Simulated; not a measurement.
## ThCr2Si2-type ThPt₂Si₂

Level of theory: DFT, PBE, scalar-relativistic, no spin polarisation; plane waves to 420 eV with PAW datasets, 10×10×10 k-mesh, Gaussian smearing of 0.05 eV. The datasets are the program's generated set soft_2.

```xyz
5
Lattice="-2.1346 2.1346 4.9800 2.1346 -2.1346 4.9800 2.1346 2.1346 -4.9800" Properties=species:S:1:pos:R:3 pbc="T T T"
Th    0.0000    0.0000    0.0000
Pt    0.0000    2.1346    2.4900
Pt    2.1346    0.0000    2.4900
Si    0.0000    0.0000    3.7901
Si    0.0000    0.0000    6.1699
```

The start was a prototype's sites filled with these elements; the Crystallography Open Database holds the compound in this structure.

The run above is the reference. The same cell was run again with other input settings; several of them aren't fit for production, so the rows show the settings' effect and aren't properties of the material.

| keys changed | outcome | ΔE (meV/atom) | P (GPa) | gap on the mesh (eV) | cell moment (μB) | largest force component (eV/Å) | SCF iterations | rough core-seconds | new warnings |
| --- | --- | --- | --- | --- | --- | --- | --- | --- | --- |
| none (reference) | converged | 0.0 | 0.0 | metal | – | 0.002 | – | – | – |
| basis.ecutwfc: 420 → "700 eV"; kpoints.mp_grid.grid: [10, 10, 10] → [15, 15, 15] | converged | -1.3 | 0.0 | metal | – | 0.016 | 6 | 100 | – |
| hamiltonian.dispersion: "d4"; scf.initial_density.chi_scale: 0.0 | converged | – | -4.8 | metal | – | 0.013 | 8 | 24 | – |
| scf.occupations.method: "gaussian" → "methfessel_paxton"; scf.occupations.width: 0.05 → 0.1; hamiltonian.hubbard: {"sites": [{"species": "Pt", "l": "d", "u_eff": 1.0}], "double_counting": "amf"}; accuracy: "low" | converged | – | 0.0 | metal | – | 0.004 | 11 | 40 | filled band counts differ across k points |
| scf.mixing.algorithm: "msr1"; scf.mixing.beta: 0.1; scf.mixing.ndim: 8; scf.lower_state_search: "off" | converged | 0.0 | 0.0 | metal | – | 0.002 | 8 | 20 | – |
| scf.n_extra_bands: 8; scf.mixing.preconditioner: "resta" | converged | 0.0 | 0.0 | metal | – | 0.002 | 7 | 20 | – |

These changes also left energy (to 0.1 meV/atom), pressure, gap, moment and forces as in the reference: scf.convergence.dr2_threshold: 1e-09.

ΔE is the energy with the smearing extrapolated to zero. It is left out where the change alters the Hamiltonian or the spin treatment. The varied runs start from atomic densities (corrected by the program's trained start where that serves), with the default search for lower states unless a row changes it.

Q: What happens with these changes: kpoints.mp_grid.shift: [0.5, 0.5, 0.5]; scf.occupations.width: 0.05 → null; scf.occupations.method: "gaussian" → "tetrahedron_uncorrected"?

A: outcome converged, ΔE (meV/atom) 7.3, P (GPa) 0.1, gap on the mesh (eV) metal, largest force component (eV/Å) 0.001, SCF iterations 6, rough core-seconds 19, new warnings band table not solved further.

Q: What happens with these changes: scf.algorithm: "density_mixing"; scf.occupations.method: "gaussian" → "methfessel_paxton"; scf.occupations.width: 0.05 → 0.1?

A: outcome converged, ΔE (meV/atom) -0.1, P (GPa) 0.0, gap on the mesh (eV) metal, largest force component (eV/Å) 0.000, SCF iterations 6, rough core-seconds 27.

The pair part of a dispersion correction pulls inward (a three-body part mostly pushes out), and in metals and ionic crystals with large ions it often overbinds.

1 further run (cut off, refused for memory, with changed atoms or starts, or in doubt) is left out.

Of the reference: No spin–orbit coupling, a notable omission for heavy elements.

Hardware for the timed runs behind this: 4 threads of Arm Neoverse V1. The hosts were shared, and the program was a development build.
